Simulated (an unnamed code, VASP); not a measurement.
TlBr: VASP beside the unnamed code

INCAR

```
SYSTEM = TlBr
PREC = Accurate
ENCUT = 520
EDIFF = 1E-6
ISMEAR = -1
SIGMA = 0.02
LREAL = .FALSE.
LASPH = .TRUE.
NELM = 100
ALGO = Fast
ISIF = 2
LWAVE = .FALSE.
LCHARG = .FALSE.
GGA = PE
NBANDS = 17
```

File KPOINTS:

```
regular mesh
0
G
  6 6 6
  0 0 0
```

POSCAR

```
TlBr
1.0
    4.0312601166      0.0000000000      0.0000000000
    0.0000000000      3.9949064678      0.0000000000
    0.0000000000      0.0000000000      3.9949064678
Tl Br
1 1
Direct
    0.0000000000      0.0000000000      0.0000000000
    0.5000000000      0.5000000000      0.5000000000
```

Input for the unnamed code:

```yaml
crystal:
  lattice:
    - [4.0312601166, 0.0, 0.0]
    - [0.0, 3.9949064678, 0.0]
    - [0.0, 0.0, 3.9949064678]
  atoms:
    - { symbol: Tl, position: [0.0, 0.0, 0.0] }
    - { symbol: Br, position: [0.5, 0.5, 0.5] }
kpoints:
  mp_grid: { grid: [6, 6, 6] }
  band_path:
    path:
      - [0.0, 0.0, 0.0]
      - [0.0, 0.5, 0.0]
      - [0.5, 0.5, 0.0]
      - [0.5, 0.5, 0.5]
      - [0.5, 0.0, 0.0]
      - [0.0, 0.0, 0.5]
    npoints: 1
hamiltonian:
  xc: pbe
scf:
  occupations: { method: fermi_dirac, width: 0.02 }
  n_extra_bands: 4
output:
  forces: true
  stress: true
  eigenvalues: true
  write_density: true
  write_potential: true
  elf: true
  volumetric_format: npy
```

Change from the starting cell: uniaxial_x strain +0.9%.

Alike in both runs: task single point; functional PBE; k mesh 6 × 6 × 6; occupations fermi-dirac, width 0.02 eV; no spin polarisation.

|  | VASP | unnamed code |
| --- | --- | --- |
| version | VASP 6.6.1 | unnamed code |
| potentials or method | VASP PAW PBE potentials, release 64 (Tl_d, Br) | plane waves, PAW |
| plane-wave cutoff (eV) | 520 | 420 |
| valence electrons in the cell | 20 | 20 |

The unnamed code gave:

| Item | Value |
| --- | --- |
| gap on the k mesh at the Fermi level (eV) | 1.87 |
| pressure (GPa) | 0.7 |
| largest component of the traceless stress (GPa) | 0.15 |

Task: Which values does VASP return?

Result: gap on the k mesh at the Fermi level (eV): 1.88; pressure (GPa): 0.7; largest component of the traceless stress (GPa): 0.15.

With one functional, cell and mesh, what is left measures potentials, basis and numerics.

Caveats: spin-orbit coupling is left out, which as a rule narrows the gap of such compounds by several tenths of an eV. A k mesh can miss the band edges.

How long it took:

- unnamed code: 3.1 s of wall time on 4 threads (processor not recorded), started by `dft run input.yaml --threads 4 --pin off --max-ram 3686MiB --backend cpu --events-out ev --progress --plain --runs-dir out`.

Each run was timed once on a shared host, so it is rough. A time includes anything else that the run computed. The unnamed code was a development build. These times show the scale of the cost.
